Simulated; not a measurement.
Method: DFT PBE, scalar-relativistic, plane waves, PAW. Settings: cutoff 420 eV, Γ-centred meshes spaced at most about 0.3 Å⁻¹, and about 0.25 Å⁻¹ or finer for metals (2π included), Gaussian smearing. No spin polarisation.

Temperature and zero-point effects are left out.

**Question.** Which of these relaxed structures of ScGa2As3 is the lowest in energy?
A.

```xyz
6
Lattice="-1.9063 2.7698 5.7718 1.9063 -2.7698 5.7718 1.9063 2.7698 -5.7718" Properties=species:S:1:pos:R:3 pbc="T T T"
Sc    0.0000    0.0000    0.0000
Ga    0.0000    0.0000    7.6942
Ga    0.0000    0.0000    3.8494
As    0.0000    2.7698    3.7740
As    1.9063    0.0000    1.9978
As    0.0000    2.7698    0.0000
```

B.

```xyz
6
Lattice="3.8432 0.0000 0.0000 -1.9216 3.3283 0.0000 0.0000 0.0000 9.4264" Properties=species:S:1:pos:R:3 pbc="T T T"
Sc    0.0000    0.0000    0.0000
Ga    1.9216    1.1094    6.2843
Ga    0.0000    2.2189    3.1421
As    0.0000    2.2189    7.7853
As    1.9216    1.1094    1.6412
As    0.0000    0.0000    4.7132
```

**Answer.** B. The other, A, lies 27 meV/atom higher. Forms: B P-3m1; A Immm. Counting As atoms around Ga and Sc (those within 1.25 times the shortest such distance or 1.15 times the sum of covalent radii): B has Sc 6, Ga 6; A has Sc 6, Ga 6. Both come from invented guesses. The lowest form computed isn't among them: it has Sc and Ga ordered on wurtzite sites, space group Cmc2_1 (No. 36), 25.4 Å³/atom and lies 105 meV/atom below the best shown.

The k mesh leaves some 4 meV/atom of noise in the energy of each metallic cell. Cells relaxed within their symmetry can be saddle points. Some structure types and database cells were kept out of the candidates from the start, so a known form may be missing.
